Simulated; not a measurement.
# Phonon dispersion of SiO2

These are results of DFT PBE+D3(BJ), scalar-relativistic, plane waves, PAW, not measurements. Cutoff 420 eV, 12×12×6 k-points (Γ-centred), fixed occupations. No spin polarisation. Phonons by linear response, acoustic sum rule imposed.

The cell, relaxed at this level:
```
CELL_PARAMETERS angstrom
2.32730 -1.34368 0.01224
2.32730 1.34368 0.01224
-1.57674 0.00000 4.56639
ATOMIC_POSITIONS crystal
Si 0.50000 0.50000 0.00000
O 0.23338 0.23338 0.19999
O 0.76662 0.76662 0.80001
```

The cell was found from a structure generator's guess, not taken from experiment.

Force constants from linear response on a 4×4×2 q mesh.

Problem. Is the structure dynamically stable on this mesh?

Solution. Yes, on this mesh: no mode is imaginary.

Problem. Give the frequencies (cm⁻¹; i marks imaginary ones) at the irreducible q points, in fractions of the reciprocal vectors, the Γ row without the LO field.

Solution.
```csv
q,star,frequencies
0.000 0.000 0.000,1,0 0 0 538 538 556 556 694 834
0.000 0.000 -0.500,1,37 37 84 537 537 557 557 686 943
0.000 0.250 0.000,4,152 250 388 503 605 607 682 722 898
0.000 0.250 -0.500,4,155 249 387 501 608 615 670 739 864
0.000 -0.500 0.000,2,293 394 442 503 535 641 719 742 828
0.000 -0.500 -0.500,2,291 395 437 499 513 643 723 746 839
0.250 0.250 0.000,2,150 248 389 502 608 608 674 717 908
0.250 0.250 -0.500,2,157 251 387 502 607 612 676 754 848
0.250 -0.500 0.000,4,264 458 466 497 569 638 704 736 790
0.250 -0.500 -0.500,4,264 458 466 497 569 638 704 736 790
0.250 -0.250 0.000,2,266 459 471 489 569 638 704 732 797
0.250 -0.250 -0.500,2,263 457 461 505 570 638 703 740 781
-0.500 -0.500 0.000,1,291 395 437 499 513 643 723 746 839
-0.500 -0.500 -0.500,1,293 394 442 503 535 641 719 742 828
```

The PBE+D3(BJ) phonon run behind this needed 10 min of wall time on one thread of Intel Xeon 6975P-C (Granite Rapids), with a peak memory of 1 GiB. Launch command: `dft run input.yaml --threads 1 --pin off --max-ram 2560MiB --backend cpu --events-out ev --progress --plain --runs-dir out`. The host was shared, and the program was a development build.
